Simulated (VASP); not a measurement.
# A VASP 6.6.1 single-point calculation on Mg₂Sn

INCAR

```
LREAL = .FALSE.
ISMEAR = -1
NSW = 0
LWAVE = .FALSE.
PREC = Accurate
LASPH = .TRUE.
ISIF = 2
EDIFF = 0.001
ENCUT = 520
LCHARG = .FALSE.
NELM = 120
NBANDS = 49
IBRION = -1
SIGMA = 0.02
GGA = PE
```

KPOINTS

```
KPOINTS created by Atomic Simulation Environment
0
Gamma
6 6 6
0 0 0
```

POSCAR

```
Sn Mg
 1.0000000000000000
     0.0000000000000000    3.3799352820999999    3.3461359292999999
     3.3799352820999999    0.0000000000000000    3.3461359292999999
     3.3799352820999999    3.3799352820999999    0.0000000000000000
 Sn  Mg
   1   2
Cartesian
  0.0000000000000000  0.0000000000000000  0.0000000000000000
  1.6899676410499997  1.6899676410499997  1.6730679646499995
  5.0699029231499990  5.0699029231499990  5.0192038939499986
```

The recommended PBE PAW datasets give the neutral cell 18 valence electrons.

Command

```
mpirun -np 1 vasp_std
```

OSZICAR

```
N       E                     dE             d eps       ncg     rms          rms(c)
DAV:   1     0.169486463926E+03    0.16949E+03   -0.54226E+03  3603   0.385E+02
DAV:   2     0.186055986262E+02   -0.15088E+03   -0.13339E+03  3196   0.208E+02
DAV:   3    -0.673927844578E+01   -0.25345E+02   -0.24948E+02  3455   0.437E+01
DAV:   4    -0.767844805123E+01   -0.93917E+00   -0.93816E+00  3557   0.862E+00
DAV:   5    -0.769336132527E+01   -0.14913E-01   -0.14911E-01  3680   0.114E+00    0.329E+00
DAV:   6    -0.745683855120E+01    0.23652E+00   -0.66257E-02  4119   0.636E-01    0.192E+00
DAV:   7    -0.739369510510E+01    0.63143E-01   -0.61705E-02  3624   0.875E-01    0.420E-01
DAV:   8    -0.739516759819E+01   -0.14725E-02   -0.88521E-03  4327   0.384E-01    0.201E-01
DAV:   9    -0.739570781415E+01   -0.54022E-03   -0.33202E-04  3160   0.577E-02
   1 F= -.73957078E+01 E0= -.73956019E+01  d E =-.211745E-03
```

From OUTCAR

```
k-points           NKPTS =     30   k-points in BZ     NKDIM =     30   number of bands    NBANDS=     49

   NELECT =      18.0000    total number of electrons

   dimension x,y,z NGX =    36 NGY =   36 NGZ =   36
   dimension x,y,z NGXF=    72 NGYF=   72 NGZF=   72

  energy-cutoff  :      520.00
  volume of cell :       76.45
      direct lattice vectors                 reciprocal lattice vectors
     0.000000000  3.379935282  3.346135929    -0.147931827  0.147931827  0.149426087
     3.379935282  0.000000000  3.346135929     0.147931827 -0.147931827  0.149426087
     3.379935282  3.379935282  0.000000000     0.147931827  0.147931827 -0.149426087

 k-points in reciprocal lattice and weights: KPOINTS created by Atomic Simulation Env
   0.00000000  0.00000000  0.00000000       0.005
   0.16666667  0.00000000  0.00000000       0.037
   0.33333333  0.00000000  0.00000000       0.037
   0.50000000  0.00000000  0.00000000       0.019
   0.16666667  0.16666667  0.00000000       0.009
   0.33333333  0.16666667  0.00000000       0.037
   0.50000000  0.16666667  0.00000000       0.037
  -0.33333333  0.16666667  0.00000000       0.037
   ...

 E-fermi :   4.2963

 k-point     1 :       0.0000    0.0000    0.0000
  band No.  band energies     occupation
      1     -16.6267      2.00000
      2     -16.6244      2.00000
      3     -16.6244      2.00000
      4     -16.5870      2.00000
      5     -16.5843      2.00000
      6      -4.7982      2.00000
      7       4.3466      0.14939
      8       4.3466      0.14939
      9       4.3908      0.01754
     10       5.8339      0.00000
     11       6.4790      0.00000
     12       6.5358      0.00000
     13       6.5358      0.00000
     14       8.4527      0.00000
     15       9.7675      0.00000
     16       9.8822      0.00000
     17      10.1729      0.00000
     18      10.1729      0.00000
     19      10.3879      0.00000
     20      13.8261      0.00000
     21      20.6486      0.00000
     22      20.8667      0.00000
     23      20.8667      0.00000
     24      21.6520      0.00000
     25      21.6520      0.00000
     26      21.8323      0.00000
     27      22.0571      0.00000
     28      22.0571      0.00000
     29      22.1429      0.00000
     30      22.6882      0.00000
     31      22.8983      0.00000
     32      26.8234      0.00000
     33      27.0564      0.00000
     34      28.1518      0.00000
     35      28.3297      0.00000
     36      28.3297      0.00000
     37      30.7895      0.00000
     38      30.8267      0.00000
     39      31.9949      0.00000
     40      31.9952      0.00000
     41      32.0656      0.00000
     42      32.0700      0.00000
     43      32.1199      0.00000
     44      32.3468      0.00000
     45      32.3537      0.00000
     46      32.3904      0.00000
     47      32.4268      0.00000
     48      32.4758      0.00000
     49      32.4923      0.00000

 ...

  Total        0.8010384      0.8010384      1.0518542      0.0000000     -0.0000000      0.0000000
  in kB       16.7870185     16.7870185     22.0432579      0.0000000     -0.0000000      0.0000000
  external PRESSURE =      18.5390983 kB  Pullay stress =       0.0000000 kB

 POSITION                                       TOTAL-FORCE (eV/Angst)
 -----------------------------------------------------------------------------------
      0.00000      0.00000      0.00000         0.000000     -0.000000     -0.000000
      1.68997      1.68997      1.67307         0.000000     -0.000000      0.000000
      5.06990      5.06990      5.01920        -0.000000      0.000000     -0.000000
 -----------------------------------------------------------------------------------
    total drift:                               -0.000000      0.000000      0.000000

  FREE ENERGIE OF THE ION-ELECTRON SYSTEM (eV)
  ---------------------------------------------------
  free  energy   TOTEN  =        -7.3957078141 eV

  energy  without entropy=       -7.3954960690  energy(sigma->0) =       -7.39560194
```

It converged. Results: gap between bands v and c on the k mesh -0.24 eV (bands overlap: a metal); least direct gap on the k mesh 1.44 eV; pressure 1.9 GPa. Band v is the last that the valence electrons fill when counted band by band, and c is the next.

On sound settings PBE gives a gap of -0.24 eV on its mesh and a pressure of 1.4 GPa for the intended cell.

The run took about 57 s on one core of a shared host (Intel Xeon Platinum 8488C) and held 0.24 GiB at most.
